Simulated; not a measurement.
Input

```yaml
crystal:
  lattice:
    - [2.7393806551, 0.0, 0.0]
    - [-1.3696903275, 2.3723732379, 0.0]
    - [0.0, 0.0, 4.3138178725]
  atoms:
    - { symbol: Os, position: [0.3333333333, 0.6666666667, 0.25] }
    - { symbol: Os, position: [0.6666666667, 0.3333333333, 0.75] }
hamiltonian:
  xc: r2scan
  pseudopotentials:
    kind: paw
    paw:
      Os: "pseudopotentials/Os.paw"
basis:
  ecutwfc: 300
  fft_grid_basis: typed
kpoints:
  mp_grid: { grid: [13, 13, 7], shift: [0, 0, 0] }
magnetization:
  spin_polarized: false
scf:
  occupations: { method: fermi_dirac, width: 0.1 }
  lower_state_search: "off"
output:
  stress: true
```

and its output:

```
Warning: basis.ecutwfc = 300 eV is below the records' recommended 500 eV, and the density's cutoff is lower with it unless basis.ecutrho_ratio is high enough to keep the records' density cutoff: compare with a run at a higher cutoff
Engine: dft, aarch64-unknown-linux-gnu
Pseudopotentials: kind: paw
Pseudopotential: Os, paw, valence charge 16, recommended cutoff 500 eV (meta_gga) 
Functional definition: r2SCAN
  parameter k0 = 0.174
  parameter k1 = 0.065
  parameter a1 = 4.9479
  exchange = r2scan_x(k0 = k0, k1 = k1, a1 = a1)
  correlation = r2scan_c
Crystal: 2 atoms, lattice volume = 28.035 Å³
Basis set: ecut = 300 eV, 313 PW (Γ), exchange–correlation on 64×64×100 points (64 copies of the dense FFT grid, shifted against one another)
Bands: 20, of which v1, the nominal top of the filled ones, is band 16 counted from 1 (15 counted from 0)
Symmetry: 24 space group operations
Space group: P63/mmc (ITA 194), of the structure as read, at distance tolerance 3.0e-5 Å
k-points: 84 of 1183
Non-local potential: Os, projectors of the file, l = 0: 3, l = 1: 2, l = 2: 2, l = 3: 1
PAW form: soft (Blöchl's): semilocal exchange-correlation on the pseudo side does not see the compensation charge
PAW frozen core: Os, regenerated for the run's functional (the file was generated under x = pbe(κ = 0.804, μ = 0.2195149727645171), c = pbe(β = 0.06672455060314922))
PAW one-centre angular grid: Os, 590 points (default); XC on 160 Gauss nodes
Initial density: superposition of atomic densities (neutral atoms: chi_scale 0, normalization atom), corrected by the library's trained network
Initial wavefunctions: pseudopotential atomic-orbital guess
Functional: x = r2scan, c = r2scan; τ floored in thin density (d = 2e-4 eV/Å³)
SCF iter   1: F=-22794.982395 eV  HF=-22794.929933 eV  |F-HF|=5.25e-2  |Δ(HF+E_count)|=         —  Δρ=1.27e-2  dr2=1.14e-2  dr2_τ=5.26e-2  ethr=1.77e-3  ⟨swp⟩=4.6  Hψ=6925  notcnv=0
SCF iter   2: F=-22794.985142 eV  HF=-22794.979312 eV  |F-HF|=5.83e-3  |Δ(HF+E_count)|=   4.94e-2  Δρ=7.51e-3  dr2=3.72e-3  dr2_τ=4.74e-4  ethr=3.55e-5  ⟨swp⟩=2.0  Hψ=3381  notcnv=0
SCF iter   3: F=-22794.986270 eV  HF=-22794.986169 eV  |F-HF|=1.01e-4  |Δ(HF+E_count)|=   6.86e-3  Δρ=1.11e-3  dr2=2.98e-4  dr2_τ=7.38e-5  ethr=1.16e-5  ⟨swp⟩=2.0  Hψ=2703  notcnv=0
SCF iter   4: F=-22794.986403 eV  HF=-22794.986327 eV  |F-HF|=7.55e-5  |Δ(HF+E_count)|=   1.58e-4  Δρ=4.00e-4  dr2=3.10e-5  dr2_τ=1.46e-6  ethr=9.32e-7  ⟨swp⟩=2.5  Hψ=3068  notcnv=0
SCF iter   5: F=-22794.986427 eV  HF=-22794.986422 eV  |F-HF|=4.88e-6  |Δ(HF+E_count)|=   9.46e-5  Δρ=1.27e-4  dr2=3.01e-6  dr2_τ=6.08e-7  ethr=9.69e-8  ⟨swp⟩=2.0  Hψ=2368  notcnv=0
SCF iter   6: F=-22794.986429 eV  HF=-22794.986429 eV  |F-HF|=7.68e-8  |Δ(HF+E_count)|=   6.96e-6  Δρ=1.45e-5  dr2=3.59e-8  dr2_τ=1.71e-9  ethr=3.13e-10  ⟨swp⟩=3.0  Hψ=7428  notcnv=0
SCF 1 converged in 6 iterations: F = -22794.986429 eV  dr2 = 3.59e-8
SCF converged after 6 iterations
Free energy (F): -22794.986429 eV
Harris-Foulkes:  -22794.986429 eV  (|F-HF|=7.68e-8)
Internal energy: -22794.949813 eV  (E = F + TS)
E sigma→0 (E₀):  -22794.968121 eV
Entropy (-TS):   -0.036616 eV (-18.308 meV/atom)
Fermi energy:    25.820539 eV
--- Per-component energies (eV) ---
  E_band       = -167.023002
  E_kinetic    = 1126.097337
  E_local      = -1572.062140  (includes V_loc(G=0)·N_el)
  E_nonlocal   = -3.542679
  E_hartree    = 653.571406
  E_xc         = -505.922510
  E_vxc        = -628.406485  (∫ρ·V_xc dr)
  E_paw        = -18077.556941  (= ΣΔE_a)
  E_vpaw       = -432.949000  (= ΣTr[D̂ρ^β])
  E_aug_tail   = 0.001238  (compensation charges beyond the density's cutoff)
  E_vtau       = 36.694955  (kinetic-family band-sum trace: ∫τ·v_τ [+ j·A + Jᵃ·Aᵃ] dr)
  E_ewald      = -4414.765499
  E_core_change = -0.770026  (= ΣΔE_core)
  E_smearing   = -0.036616  (= −TS)
  E_closure    = 0.000000  (closes the sum)
  Σ components = -22794.986429   (vs F -22794.986429, Δ=0.00e0)
--- Stress (GPa, compression-positive) ---
       -1.680277       0.000000       0.000000
        0.000000      -1.680277      -0.000000
        0.000000      -0.000000      -1.210055
  P = ⅓ Tr σ = -1.5235 GPa (-15.235 kbar)
```

Launched by

```sh
dft run input.yaml --threads 2 --pin off --max-ram 5120MiB --backend cpu --events-out ev --progress --plain --runs-dir out
```

On 2 threads of Arm Neoverse V2 (shared host) this took about 1.5 s of wall time and 2.7 s of CPU time, with 0.27 GiB at the peak.
